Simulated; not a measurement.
# Energy ranking of Ge₃I structures

Method: DFT PBE, scalar-relativistic, plane waves, PAW. All cells share a 420 eV cutoff and Γ-centred k meshes spaced at most about 0.3 Å⁻¹ (about 0.25 or finer for metals, 2π included). No spin polarisation.

Formation energies are uncorrected and refer to the elements' standard structures at the same level.

Temperature and zero-point effects are left out. The comparison covers the computed candidates alone. Weakly bound directions are ill-defined at this level, which has no dispersion term (P-3m1 at 30.5 Å³/atom, R3, P6mm), and this can change margins and order among such cells. These runs have no spin–orbit coupling, which can matter for I. Kohn–Sham gaps at this level usually fall short of measured ones. The missing spin–orbit coupling can work the other way here. In P-3m1 at 25.8 Å³/atom, P6mm an odd number of electrons in the primitive cell allows no gap without spin; a larger cell or a magnetic state could open one. The reference form of I is held partly by dispersion forces, which this level lacks.

Invented guesses were relaxed alike, and ends that match in structure were merged. ΔE counts from the first row. Coordination counts Ge atoms around I (those within 1.25 times the shortest such distance or 1.15 times the sum of covalent radii; a plus sign parts nearer from farther groups; the shortest distance is added where it is long for a bond; a slash parts the counts of unlike sites).

```csv
#,reached from,type and space group,atoms,Å³/atom,coordination,ΔE (meV/atom),gap on mesh (eV)
1,Cu3P type (P-3m1),P-3m1 (No. 164),8,30.5,I 1,0,0.00
2,random cell,R3 (No. 146),8,40.4,I 1/4,55,0.40
3,random cell,P-3m1 (No. 164),4,25.8,I 6+2 from 3.3 Å,69,0.00
4,random cell,P6mm (No. 183),4,31.3,I 1,112,0.00
5,random cell,P4/nmm (No. 129),8,27.6,I 2,151,0.00
```

The lowest: Space group P-3m1 (No. 164), trigonal, a = 4.378 Å, c = 14.691 Å. Ge on its first site has 4 Ge at 2.57–2.67 Å and 3 Ge at 3.35 Å; Ge on its second site has 1 I at 2.60 Å and 3 Ge at 2.60 Å; Ge on its third site has 3 Ge at 2.57 Å, 3 Ge at 3.06 Å and 3 Ge at 3.35 Å; around I lies 1 Ge at 2.60 Å. Its energy over the elements is +0.14 eV/atom. The separate elements lie lower, so it is unstable against them. An observed structure of this formula, if there is one, may be missing.

```
Ge I
1.0
     4.37808    0.00000    0.00000
    -2.18904    3.79153    0.00000
     0.00000    0.00000   14.69124
Ge I
6 2
Cartesian
  0.0000 0.0000 1.3358
  0.0000 0.0000 13.3555
  0.0000 2.5277 7.0341
  2.1890 1.2638 7.6572
  0.0000 2.5277 13.8301
  2.1890 1.2638 0.8611
  0.0000 2.5277 4.4344
  2.1890 1.2638 10.2568
```

The second: Space group R3 (No. 146), trigonal, a = 6.761 Å, c = 24.482 Å. Ge on a site of symmetry 3 has 3 Ge at 2.49 Å and 1 I at 3.31 Å; Ge on a site of symmetry 1 has 3 Ge at 2.49–2.55 Å and 1 I at 2.99 Å; Ge on a second site of symmetry 3 has 3 Ge at 2.50 Å; around I on its first site lie 1 Ge at 2.62 Å and 1 Ge at 3.31 Å; 2 more sites not described. Counting Ge atoms around I, the first has I 1 and the second has I 1/4. The first and the second both hold Ge–Ge nets. Cells relaxed within their symmetry can be saddle points. Some types were kept out of the candidates beforehand, so the set may lack a known form.
